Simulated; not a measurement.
This Mg3ZnTe4 structure is the end of a relaxation. The cell was found from a structure generator's guess, not taken from experiment.

These are results of an electronic-structure code, DFT PBE, scalar-relativistic, plane waves, PAW, not measurements. Cutoff 420 eV, Γ-centred mesh, Gaussian smearing, no spin polarisation.

```cif
data_structure
_symmetry_space_group_name_H-M 'P 1'
_symmetry_Int_Tables_number 1
_cell_length_a 6.4290
_cell_length_b 6.4290
_cell_length_c 6.4290
_cell_angle_alpha 90.000
_cell_angle_beta 90.000
_cell_angle_gamma 90.000
_cell_volume 265.72
loop_
_atom_site_label
_atom_site_type_symbol
_atom_site_fract_x
_atom_site_fract_y
_atom_site_fract_z
_atom_site_occupancy
Mg1 Mg 0.50000 0.00000 0.00000 1
Mg2 Mg 0.00000 0.00000 0.50000 1
Mg3 Mg 0.00000 0.50000 0.00000 1
Zn1 Zn 0.50000 0.50000 0.50000 1
Te1 Te 0.25727 0.74273 0.25727 1
Te2 Te 0.25727 0.25727 0.74273 1
Te3 Te 0.74273 0.74273 0.74273 1
Te4 Te 0.74273 0.25727 0.25727 1
```

Formation energies are uncorrected and refer to the elements' standard structures at the same level.

Task: Find its symmetry and describe it.

Result: P-43m (No. 215), with Mg and Zn ordered on zinc blende sites. Conventional cell: a = 6.429 Å. Around Mg lie 4 Te at 2.81 Å; Zn has 4 Te at 2.70 Å; Te is surrounded by 1 Zn at 2.70 Å and 3 Mg at 2.81 Å.

Task: What is its formation energy per atom?

Result: −0.767 eV/atom. A negative formation energy is needed for stability but isn't enough: competing phases decide.

Task: Is it a metal?

Result: No, the gap on the 4×4×4 mesh is 1.81 eV.

The last run used a 4×4×4 mesh for its 8-atom cell and Gaussian smearing of 0.02 eV. These runs have no spin–orbit coupling, which can matter for Te. Kohn–Sham gaps at this level usually fall short of measured ones. The missing spin–orbit coupling can work the other way here. The reference form of Te is held partly by dispersion forces, which this level lacks. A later test with randomly moved atoms came back to the same energy, though modes that don't fit the test's cell weren't probed.

Wall time of the runs with 8 atoms in the input, where recorded: PBE single point, 1.7 s; PBE cell relaxation, 4.2 s. They ran on 4 threads of AMD EPYC 9R45 (Zen 5). Launch command: `dft run input.yaml --threads 4 --pin off --max-ram 8192MiB --backend cpu --events-out ev --progress --plain --runs-dir out`. This isn't a like-for-like benchmark. The hosts were shared with other jobs. The program was a development build.
